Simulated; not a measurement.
System: MoOF, 3 atoms in the cell.

```
Mo O F
1.0
     3.11132   -0.02044   -0.03169
    -1.57336    2.66754    0.03255
    -0.05281    0.03216    4.95411
Mo O F
1 1 1
Direct
  0.77766 0.22415 0.92718
  0.10176 0.87615 0.18395
  0.43264 0.52027 0.68230
```

These are results of PBE+U, plane waves, PAW datasets (generated soft set 1), not measurements.

Cutoff 420 eV; k-mesh 3×3×2 Γ-centred; Fermi–Dirac smearing of 0.15 eV; starting moments Mo1 3 μB; U(eff) = 3 eV on Mo d (Dudarev, atomic projectors).

**Question.** How large is the gap on this mesh, is it direct, and where do the band edges lie (fractions of the reciprocal vectors of this cell)?

**Answer.** 1.59 eV, a spin-flip gap from the top filled level (spin up) at (0.333, -0.333, -0.500) to the lowest empty one (spin down) at (0.333, -0.333, 0.000); the smallest direct gap within one spin channel is 2.63 eV.

**Question.** List the levels near the gap for spin up at (0.000, 0.000, 0.000), (0.000, 0.333, -0.500), (0.333, 0.000, 0.000), (0.333, 0.000, -0.500), (0.333, -0.333, 0.000), (0.333, -0.333, -0.500), in eV from the top of the valence band (v1 is the highest filled band, c1 the lowest empty one).

**Answer.** 
```tsv
k	v4	v3	v2	v1	c1	c2	c3
(0.000, 0.000, 0.000)	-2.84	-1.49	-1.22	-0.28	2.42	2.94	3.33
(0.000, 0.333, -0.500)	-3.01	-1.55	-0.31	-0.10	2.57	3.63	6.40
(0.333, 0.000, 0.000)	-3.13	-1.49	-0.35	-0.03	2.87	3.61	5.87
(0.333, 0.000, -0.500)	-3.10	-1.46	-0.33	-0.03	2.60	3.56	6.39
(0.333, -0.333, 0.000)	-3.05	-1.63	-0.24	-0.01	2.89	3.33	5.98
(0.333, -0.333, -0.500)	-3.03	-1.64	-0.21	0.00	2.68	3.31	6.45
```

**Question.** List the levels near the gap for spin down at (0.000, 0.000, 0.000), (0.000, 0.333, -0.500), (0.333, 0.000, 0.000), (0.333, 0.000, -0.500), (0.333, -0.333, 0.000), (0.333, -0.333, -0.500), in eV from the top of the valence band (v1 is the highest filled band, c1 the lowest empty one).

**Answer.** 
```tsv
k	v4	v3	v2	v1	c1	c2	c3
(0.000, 0.000, 0.000)	-6.19	-2.61	-2.36	-2.29	2.37	2.69	2.82
(0.000, 0.333, -0.500)	-6.38	-3.40	-2.55	-2.46	1.86	3.46	3.72
(0.333, 0.000, 0.000)	-6.28	-3.56	-2.71	-2.59	1.77	3.55	3.77
(0.333, 0.000, -0.500)	-6.33	-3.38	-2.66	-2.56	1.80	3.54	3.73
(0.333, -0.333, 0.000)	-6.19	-3.59	-2.69	-2.51	1.59	3.58	3.82
(0.333, -0.333, -0.500)	-6.20	-3.40	-2.65	-2.49	1.59	3.60	3.79
```

The k-mesh is coarse, so these values belong to this mesh and can lie far from the converged ones. A gap read on the mesh is an upper bound of this method's gap, since the mesh can miss a band edge. The cell is a model and need not be the structure known for this compound. Spin–orbit coupling is left out; with heavy elements it can shift the gap and split levels by tenths of an eV. With open shells the self-consistent state may not be the lowest one. Semilocal functionals give gaps that mostly lie well below measured ones.
